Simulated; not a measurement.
Level of theory: DFT PBE, scalar-relativistic, plane waves, PAW. All cells share a 420 eV cutoff and Γ-centred k meshes spaced at most about 0.3 Å⁻¹ (about 0.25 or finer for metals, 2π included). Spin is collinear in cells that carry moments; the others ran without spin or lost their moments.

These are static total energies at zero pressure.

Problem. Order these relaxed structures of CoW2 by energy, lowest first, with the energy over the lowest of them.
A.
(parallel moments up to 0.9 μB)
Space group P-3m1 (No. 164). a = 2.740 Å, b = 2.740 Å, c = 6.742 Å, α = 90.00°, β = 90.00°, γ = 120.00°
| atom | site | symmetry | x | y | z |
| --- | --- | --- | --- | --- | --- |
| Co | 1a | -3m. | 0.0000 | 0.0000 | 0.0000 |
| W | 2d | 3m. | 0.3333 | 0.6667 | 0.6850 |

B.
(parallel moments up to 0.4 μB)
Space group P6_3/mmc (No. 194). a = 2.752 Å, b = 2.752 Å, c = 13.272 Å, α = 90.00°, β = 90.00°, γ = 120.00°
```tsv
atom	site	symmetry	x	y	z
Co	2c	-6m2	0.3333	0.6667	0.2500
W	4f	3m.	0.3333	0.6667	0.9069
```

C.
(no moments)
Space group P6/mmm (No. 191). a = 4.435 Å, b = 4.435 Å, c = 2.621 Å, α = 90.00°, β = 90.00°, γ = 120.00°
```json
{"atom": "Co", "site": "1a", "symmetry": "6/mmm", "x": "0.0000", "y": "0.0000", "z": "0.0000"}
{"atom": "W", "site": "2d", "symmetry": "-6m2", "x": "0.3333", "y": "0.6667", "z": "0.5000"}
```

Solution. B (0 meV/atom), A (26 meV/atom), C (312 meV/atom). Forms: B 2H molybdenite type, P6_3/mmc; A P-3m1; C P6/mmm. Counting all near atoms (those within 1.25 times the shortest distance at each site): B has Co 12, W 12; A has Co 12, W 12; C has Co 14, W 11. All come from invented guesses. Even the lowest of the cells shown lies +0.30 eV/atom against the elements.

For metals, differences of a few meV/atom aren't resolved. Spin–orbit coupling, which can matter for W, is left out. A magnetic state wasn't ruled out in cells without spin, among them P6/mmm. The magnetic state reached may not be the lowest. Cells relaxed within their symmetry can be saddle points. Some types were kept out of the candidates beforehand, so the set may lack a known form.
